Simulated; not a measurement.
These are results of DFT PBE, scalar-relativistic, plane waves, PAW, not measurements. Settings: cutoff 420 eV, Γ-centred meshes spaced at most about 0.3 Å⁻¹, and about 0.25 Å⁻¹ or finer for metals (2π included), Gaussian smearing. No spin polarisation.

All energies are static (0 K, no zero-point motion).

Two forms of Cu3Mo2 were relaxed alike.

A. Space group P-3m1 (No. 164), trigonal, a = 2.702 Å, c = 21.985 Å. Around Cu on its first site lie 12 Cu at 2.55–2.70 Å; Cu on its second site is surrounded by 9 Cu at 2.56–2.70 Å and 3 Mo at 2.73 Å; Cu on its third site has 6 Cu at 2.54–2.55 Å and 6 Cu at 2.70 Å; around Mo on its first site lie 6 Mo at 2.70 Å, 3 Cu at 2.73 Å and 3 Mo at 2.92 Å; Mo on its second site is surrounded by 6 Mo at 2.70 Å and 6 Mo at 2.92 Å.

B. Space group I4/mmm (No. 139), tetragonal, a = 3.170 Å, c = 13.869 Å. Cu on a site of symmetry 4mm has 5 Cu at 2.48–2.56 Å, 5 Mo at 2.74–2.88 Å and 4 Cu at 3.17 Å; around Cu on a site of symmetry 4/mmm lie 8 Cu at 2.56 Å, 2 Mo at 2.81 Å and 4 Cu at 3.17 Å; Mo is surrounded by 4 Mo at 2.60 Å, 6 Cu at 2.74–2.88 Å and 4 Mo at 3.17 Å.

Task: Which form is favoured at zero pressure, and by what margin per atom?

Result: A is lower, by 12 meV/atom. A has space group P-3m1 (No. 164), 13.9 Å³/atom and no gap on its mesh; B has space group I4/mmm (No. 139), 13.9 Å³/atom and no gap. Counting all near atoms (those within 1.25 times the shortest distance at each site; a plus sign parts nearer from farther groups; a slash parts the counts of unlike sites), A has Cu 12, Mo 12 and B has Cu 10/10+4, Mo 10+4. Even the lower one lies +0.22 eV/atom against the reference forms of the elements (uncorrected), so neither is stable at this level. Both come from invented guesses. The lowest form computed isn't among them: it has Cu and Mo ordered on bcc sites, space group Cmme (No. 67), 13.8 Å³/atom and lies 118 meV/atom below the best shown.

The k mesh leaves some 4 meV/atom of noise in the energy of each metallic cell. Cells relaxed within their symmetry can be saddle points. Some structure types and database cells were kept out of the candidates from the start, so a known form may be missing.
